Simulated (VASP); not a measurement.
## CsI in VASP 6.6.1, single-point calculation

INCAR

```
EDIFF = 1E-7
ISIF = 2
ISMEAR = 0
NELECT = 16.1
GGA = CA
NSW = 0
LREAL = .FALSE.
LCHARG = .FALSE.
LWAVE = .FALSE.
SIGMA = 0.01
ENCUT = 700
NELM = 120
IBRION = -1
NBANDS = 15
LASPH = .TRUE.
PREC = Accurate
```

KPOINTS

```
KPOINTS created by Atomic Simulation Environment
0
Gamma
6 6 6
0 0 0
```

POSCAR

```
Cs I
 1.0000000000000000
     0.0000000000000000    3.8932108409122783    3.8932108409122783
     3.8932108409122783   -0.0000000000000000    3.8932108409122783
     3.8932108409122783    3.8932108409122783   -0.0000000000000000
 Cs  I
   1   1
Cartesian
  0.0000000000000000 -0.0000000000000000 -0.0000000000000000
  3.8932108409122783  3.8932108409122783  3.8932108409122783
```

The recommended LDA PAW datasets give the neutral cell 16 valence electrons.

Command

```
mpirun -np 1 vasp_std
```

Problem. How does this run end, and what does it give?

Solution. It converged. Results: pressure -0.2 GPa.

OSZICAR

```
N       E                     dE             d eps       ncg     rms          rms(c)
DAV:   1     0.963738975429E+02    0.96374E+02   -0.67867E+03   480   0.107E+03
DAV:   2     0.331456322591E+01   -0.93059E+02   -0.82656E+02   720   0.151E+02
DAV:   3    -0.577587467364E+01   -0.90904E+01   -0.90514E+01   641   0.520E+01
DAV:   4    -0.592353494664E+01   -0.14766E+00   -0.14764E+00   530   0.784E+00
DAV:   5    -0.592577848503E+01   -0.22435E-02   -0.22435E-02   657   0.957E-01    0.199E+00
DAV:   6    -0.576816946085E+01    0.15761E+00   -0.15489E-01   564   0.157E+00    0.134E+00
DAV:   7    -0.574129653892E+01    0.26873E-01   -0.80556E-02   592   0.118E+00    0.566E-01
DAV:   8    -0.574215695253E+01   -0.86041E-03   -0.52326E-03   543   0.363E-01    0.123E-01
DAV:   9    -0.574241768343E+01   -0.26073E-03   -0.37714E-04   613   0.111E-01    0.770E-02
DAV:  10    -0.574243670209E+01   -0.19019E-04   -0.30825E-05   536   0.268E-02    0.285E-02
DAV:  11    -0.574244787823E+01   -0.11176E-04   -0.12081E-05   536   0.182E-02    0.776E-03
DAV:  12    -0.574244780543E+01    0.72804E-07   -0.11466E-06   606   0.566E-03    0.285E-03
DAV:  13    -0.574244790397E+01   -0.98538E-07   -0.17741E-07   482   0.219E-03
   1 F= -.57424479E+01 E0= -.57423796E+01  d E =-.136587E-03
```

The cell is charged and sits in a uniform background.

On sound settings LDA gives a gap of 3.56 eV on its mesh and a pressure of -1.2 GPa for the intended cell.

Timing: the VASP run behind this (2 atoms in its input) took 47 s of wall time on one MPI rank of Intel Xeon Platinum 8488C. The host was shared, so the time is rough.
